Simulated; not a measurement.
# zincblende-structured LuP

Method: PBE, scalar-relativistic; no spin polarisation; PAW, 420 eV, 10×10×10 k-mesh, Gaussian smearing of 0.05 eV; PAW files: the program's generated set soft_2.

```
Lu P
1.0
     0.00000    3.08040    3.08040
     3.08040    0.00000    3.08040
     3.08040    3.08040    0.00000
Lu P
1 1
Direct
  0.00000 0.00000 0.00000
  0.25000 0.25000 0.25000
```

This is a trial structure: such lanthanide and actinide compounds mostly take the rock-salt structure.

The cell is relaxed to zero pressure at this level.

```json
{"Space group": "F-43m (No. 216)", "Volume": "29.23 Å³/atom", "Bader charges": "Lu 1.74; P -1.74 e", "f electrons (orthogonalised atomic orbitals)": "Lu 13.99", "Formation energy from the elements (0 K, uncorrected)": "-1.05 eV/atom", "Bulk modulus (Birch–Murnaghan)": "59 GPa", "Pressure derivative B0′": "3.7", "Elastically stable": "yes"}
```

(1) Fill in the shear modulus (Hill) (PBE).

(2) Fill in the band gap (PBE).

Answers:

(1) 10.2 GPa.

(2) 1.69 eV.

Formal charges Lu³⁺, P³⁻ balance and leave closed shells on every ion, so a band insulator is expected, and the gap is 1.69 eV.

Bader charges against formal ones: Lu +1.74 (+3), P −1.74 (−3). The cations give up 58 % of the formal charge; Bader charges stay under formal ones because the anions' density reaches into the cations' basins, the more so the higher the formal charge and the softer the anion.

Semilocal functionals underestimate band gaps, commonly by a third or more. These numbers lack spin–orbit coupling.

Wall time of the runs with 2 atoms in the input, where recorded: PBE single point (8 runs), 3.2 to 25 s each; PBE elastic-constant run, 97 s. They ran on 2 threads of Arm Neoverse V1. Launch command: `dft run input.yaml --threads 2 --pin off --max-ram 2662MiB --backend cpu --events-out ev --progress --plain --runs-dir out`. The times give a sense of scale, and aren't a controlled comparison. The hosts were shared with other jobs. The program was a development build.
